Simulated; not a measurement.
Sc2Cu2Ge4O13: Contact hyperfine fields

Cell: a Materials Project structure (computed, not necessarily an observed phase), its atoms then relaxed with PBE in this cell.

```xyz
42
Lattice="4.9814 0.0000 0.0000 0.0000 8.8722 0.0000 -1.3140 0.0000 12.3700" Properties=species:S:1:pos:R:3 pbc="T T T"
Sc    3.9286    0.5511    7.7548
Sc   -0.2612    4.9872    4.6152
Sc   -0.2612    8.3211    4.6152
Sc    3.9286    3.8850    7.7548
Cu    3.5946    8.8532   10.8469
Cu    0.0728    4.4171    1.5231
Cu    0.0728    0.0190    1.5231
Cu    3.5946    4.4552   10.8469
Ge    2.3228    6.6542    6.3709
Ge    1.3446    2.2181    5.9991
Ge    0.6321    6.6542   12.2828
Ge    3.0353    2.2181    0.0872
Ge    0.6217    6.6542    9.2914
Ge    3.0457    2.2181    3.0786
Ge    2.1351    6.6542    2.8869
Ge    1.5323    2.2181    9.4831
O     4.0005    3.7004    0.0534
O    -0.3331    8.1365   12.3166
O    -0.3331    5.1718   12.3166
O     4.0005    0.7357    0.0534
O     0.8738    6.6542    5.3554
O     2.7936    2.2181    7.0146
O     4.0376    3.6881    3.1265
O    -0.3702    8.1242    9.2434
O    -0.3702    5.1841    9.2434
O     4.0376    0.7480    3.1265
O     0.3789    3.7013    6.1174
O     3.2885    8.1374    6.2525
O     3.2885    5.1709    6.2525
O     0.3789    0.7348    6.1174
O     1.6016    6.6542   10.7954
O     2.0658    2.2181    1.5746
O     0.1640    2.2181    8.3625
O     3.5034    6.6542    4.0074
O     1.7973    2.2181    4.2879
O     1.8701    6.6542    8.0820
O     0.6506    2.2181   11.0489
O     3.0167    6.6542    1.3211
O     2.5646    0.7740    9.3771
O     1.1028    5.2101    2.9929
O     1.1028    8.0982    2.9929
O     2.5646    3.6621    9.3771
```

Atom numbers follow the list; atoms alike are taken as one site, whose name carries the number of the first.

The numbers come from a DFT calculation (PBE, plane waves and PAW, scalar-relativistic, collinear spin, 420 eV cutoff, Γ-centred 5×3×2 k-points, Fermi–Dirac smearing 0.02 eV). Start moments as typed (μB): 0 0 0 0 -1 1 1 -1 0 0 0 0 0 0 0 0 0 0 0 0 0 0 0 0 0 0 0 0 0 0 0 0 0 0 0 0 0 0 0 0 0 0 by atom.

B_c = (2μ₀/3)μB(ρ↑ − ρ↓), with the spin density averaged over the Thomson radius around the nucleus, 7.77 T per e/Å³, positive along the up direction of the run. The valence column is what the valence and semicore waves of the PAW files give as listed; the rest comes from solving these waves and the inner shells again in each spin's potential.

Problem. Give the site moments and the Fermi-contact fields.

Solution. The cell's net moment is 0.00 μB. One atom of each set is listed; on Sc, Cu, Ge11, Ge13, Ge15, O17, O23, O31, O33, O35, O37 and O39 some atoms of the set carry the same values with the opposite sign.

```csv
site,atom,m (μB),B_c (T),valence column (T),rest (T)
Sc,1,0.00,0.1,0.1,0.0
Cu,5,-0.59,10.6,-4.5,15.1
Ge9,9,0.00,0.0,0.0,0.0
Ge11,11,0.00,0.5,0.5,0.0
Ge13,13,0.00,-1.9,-1.9,0.0
Ge15,15,0.00,2.5,2.5,0.0
O17,17,-0.01,-0.7,-0.8,0.1
O21,21,0.01,0.0,0.1,-0.1
O23,23,0.06,4.0,4.6,-0.6
O27,27,0.00,0.0,0.0,0.0
O31,31,0.02,0.5,0.7,-0.2
O33,33,-0.01,-0.2,-0.3,0.1
O35,35,0.01,0.3,0.4,-0.1
O37,37,0.02,0.4,0.6,-0.2
O39,39,-0.06,-3.7,-4.3,0.7
```

The largest force is 0.3 eV/Å, so the atoms aren't at the calculated equilibrium and relaxing them would move these values. The magnetic order is the one that the run reached from its start moments, not necessarily the measured one. Semilocal functionals underestimate core polarisation, so for a given moment the contact field on a magnetic ion comes out too small, by up to a factor of two. Orbital and dipolar fields are left out; they are small for half-filled shells and for d³ or d⁸ ions in regular octahedra, but can rival the contact field on other open-shell ions. The positions come from a relaxation that may have had another order of the moments. Fields under about 2 T can be off by more than a tenth. The zeros on Ge9 and O27 can come from up and down neighbours that cancel in this order.

The run took 1.9 min of wall time (7.2 min of CPU time) and 4.1 GiB at its peak, on 4 threads of Intel Xeon 6975P-C (Granite Rapids) (x86_64; 16 cores open to the job, memory cap 8.0 GiB, no GPU), a shared host with a load of 0.5 a core.
